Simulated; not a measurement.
Level of theory: DFT PBE, scalar-relativistic, plane waves, PAW. All cells share a 420 eV cutoff and Γ-centred k meshes spaced at most about 0.3 Å⁻¹ (about 0.25 or finer for metals, 2π included). No spin polarisation.

These are static total energies at zero pressure.

Question: Order these relaxed structures of La₂ZrO₃ by energy, lowest first, with the energy over the lowest of them.
A.

```cif
data_structure
_symmetry_space_group_name_H-M 'P-4m2'
_symmetry_Int_Tables_number 115
_cell_length_a 3.3252
_cell_length_b 3.3252
_cell_length_c 9.7370
_cell_angle_alpha 90.000
_cell_angle_beta 90.000
_cell_angle_gamma 90.000
_cell_volume 107.66
loop_
_atom_site_label
_atom_site_type_symbol
_atom_site_symmetry_multiplicity
_atom_site_Wyckoff_symbol
_atom_site_fract_x
_atom_site_fract_y
_atom_site_fract_z
_atom_site_occupancy
La1 La 2 g 0.50000 0.00000 0.66213 1
Zr1 Zr 1 b 0.50000 0.50000 0.00000 1
O1 O 2 g 0.50000 0.00000 0.40269 1
O2 O 1 a 0.00000 0.00000 0.00000 1
```

B.

```cif
data_structure
_symmetry_space_group_name_H-M 'P-3m1'
_symmetry_Int_Tables_number 164
_cell_length_a 3.4679
_cell_length_b 3.4679
_cell_length_c 8.7715
_cell_angle_alpha 90.000
_cell_angle_beta 90.000
_cell_angle_gamma 120.000
_cell_volume 91.35
loop_
_atom_site_label
_atom_site_type_symbol
_atom_site_symmetry_multiplicity
_atom_site_Wyckoff_symbol
_atom_site_fract_x
_atom_site_fract_y
_atom_site_fract_z
_atom_site_occupancy
La1 La 2 d 0.33333 0.66667 0.17881 1
Zr1 Zr 1 b 0.00000 0.00000 0.50000 1
O1 O 2 d 0.33333 0.66667 0.62514 1
O2 O 1 a 0.00000 0.00000 0.00000 1
```

Answer: B (0 meV/atom), A (254 meV/atom). Forms: B P-3m1; A P-4m2. Counting O atoms around La and Zr (those within 1.25 times the shortest such distance or 1.15 times the sum of covalent radii): B has La 6, Zr 6; A has La 5, Zr 4. Both come from invented guesses.

Cells relaxed within their symmetry can be saddle points. Some structure types and database cells were kept out of the candidates from the start, so a known form may be missing.
